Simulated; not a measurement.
The calculation used DFT PBE, scalar-relativistic, plane waves, PAW. All cells share a 420 eV cutoff and Γ-centred k meshes spaced at most about 0.3 Å⁻¹ (about 0.25 or finer for metals, 2π included). Spin is collinear in cells that carry moments; the others ran without spin or lost their moments.

These are static total energies at zero pressure.

Two forms of WBr₂F₂ were relaxed alike.

1. (no moments)

```
CELL_PARAMETERS angstrom
-2.80131 2.80131 3.14453
2.80131 -2.80131 3.14453
2.80131 2.80131 -3.14453
ATOMIC_POSITIONS crystal
W 0.00000 0.00000 0.00000
Br 0.75000 0.25000 0.50000
Br 0.25000 0.75000 0.50000
F 0.29344 0.29344 0.00000
F 0.70656 0.70656 0.00000
```

2. (parallel moments up to 1.6 μB)

```
CELL_PARAMETERS angstrom
4.16671 0.00000 0.00000
-2.08335 3.60847 0.00000
0.00000 0.00000 6.36139
ATOMIC_POSITIONS crystal
W 0.00000 0.00000 0.00000
Br 0.33333 0.66667 0.18073
Br 0.66667 0.33333 0.81927
F 0.66667 0.33333 0.29522
F 0.33333 0.66667 0.70478
```

**Question.** Which form is favoured at zero pressure, and by what margin per atom?

**Answer.** Cell 1 is lower, by 0.33 eV/atom. Cell 1 has space group I4/mmm (No. 139), 19.7 Å³/atom and no gap on its mesh; cell 2 has space group P-3m1 (No. 164), 19.1 Å³/atom and no gap. Counting Br or F atoms around W (for each partner element, those within 1.25 times its shortest distance or 1.15 times the sum of covalent radii, where it is the nearest in units of that sum or under 1.3; a plus sign parts groups by distance over the sum of covalent radii), cell 1 has W 2+8 and cell 2 has W 6. Their magnetic states differ too. In cell 1, W is surrounded by 2 F at 1.85 Å and 8 Br at 3.21 Å; Br has 4 F at 2.81 Å, 2 Br at 3.14 Å and 4 W at 3.21 Å; F is surrounded by 1 W at 1.85 Å, 1 F at 2.60 Å and 4 Br at 2.81 Å. In cell 2, W is surrounded by 6 Br at 2.67 Å and 6 F at 3.05 Å; around Br lie 3 F at 2.51 Å and 3 W at 2.67 Å; around F lie 3 Br at 2.51 Å, 1 Br at 3.03 Å and 3 W at 3.05 Å. Both come from invented guesses. The lowest form computed isn't among them: it has space group P-3m1 (No. 164), 19.7 Å³/atom and lies 8 meV/atom below the best shown.

No dispersion correction is applied, so the spacing and binding between layers, chains or molecules are poorly described (P-3m1), and this can change margins and order among such cells. Spin–orbit coupling, which can matter for W, is left out. A magnetic state wasn't ruled out in cells without spin, among them I4/mmm. Another magnetic order may lie lower. Cells relaxed within their symmetry can be saddle points. Some types were kept out of the candidates beforehand, so the set may lack a known form.
